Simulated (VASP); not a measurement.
Crystal: BiSb.

```xyz
2
Lattice="5.2775 0.0000 0.0000 -2.6387 4.5705 0.0000 0.0000 0.0000 3.2555" Properties=species:S:1:pos:R:3 pbc="T T T"
Sb    0.0000    0.0000    0.0000
Bi    0.0000    3.0470    0.0000
```

The cell was built by a generator and needn't be a form met in nature.

* Program: VASP 6.6.1
* Task: relaxation of cell and atoms
* Functional: PBE
* Potentials or basis: VASP PAW PBE potentials, release 64 (Sb, Bi_d)
* Cutoff: 600 eV
* k mesh: 6 × 6 × 8
* Occupations: gaussian, width 0.05 eV
* Spin: no spin polarisation

At the start: pressure 1.6 GPa; volume 39.26 Å³/atom.

**Question.** Where does the relaxation end?

**Answer.** Over 12 steps the energy falls by 8.5 meV/atom and the volume is 40.81 Å³/atom (+3.9 %); space group P-6m2 (No. 187, to 0.05 Å).

The path:
| step | energy change (eV) | largest force (eV/Å) | pressure (GPa) | volume (Å³) |
| --- | --- | --- | --- | --- |
| 1 | 0.0000 | 0.0001 | 1.63 | 78.52 |
| 2 | -0.0131 | 0.0001 | -0.68 | 83.15 |
| 3 | -0.0170 | 0.0001 | 0.01 | 81.60 |
| 4 | -0.0170 | 0.0001 | 0.02 | 81.54 |
| 5 | -0.0170 | 0.0001 | 0.03 | 81.58 |
| 6 | -0.0170 | 0.0001 | 0.03 | 81.58 |
| 7 | -0.0170 | 0.0003 | 0.02 | 81.69 |
| 8 | -0.0169 | 0.0004 | -0.11 | 81.92 |
| 9 | -0.0170 | 0.0002 | -0.04 | 81.72 |
| 10 | -0.0170 | 0.0001 | -0.03 | 81.70 |
| 11 | -0.0170 | 0.0000 | -0.03 | 81.69 |
| 12 | -0.0170 | 0.0001 | 0.00 | 81.62 |

Final structure:
```yaml
crystal:
  lattice:
    - [5.36159, -0.00003, 0.00000]
    - [-2.68082, 4.64326, 0.00000]
    - [0.00000, 0.00000, 3.27872]
  atoms:
    - { symbol: Sb, position: [0.00000, 0.00000, 0.00000] }
    - { symbol: Bi, position: [0.33333, 0.66667, 0.00000] }
```

Cost: the PBE cell relaxation behind this (2 atoms in its input) took 6.5 min (wall time) on one MPI rank of Intel Xeon 6975P-C (Granite Rapids). Command: `mpirun -np 1 vasp_std > vasp.out`. The host was shared with other jobs, which can slow a run.
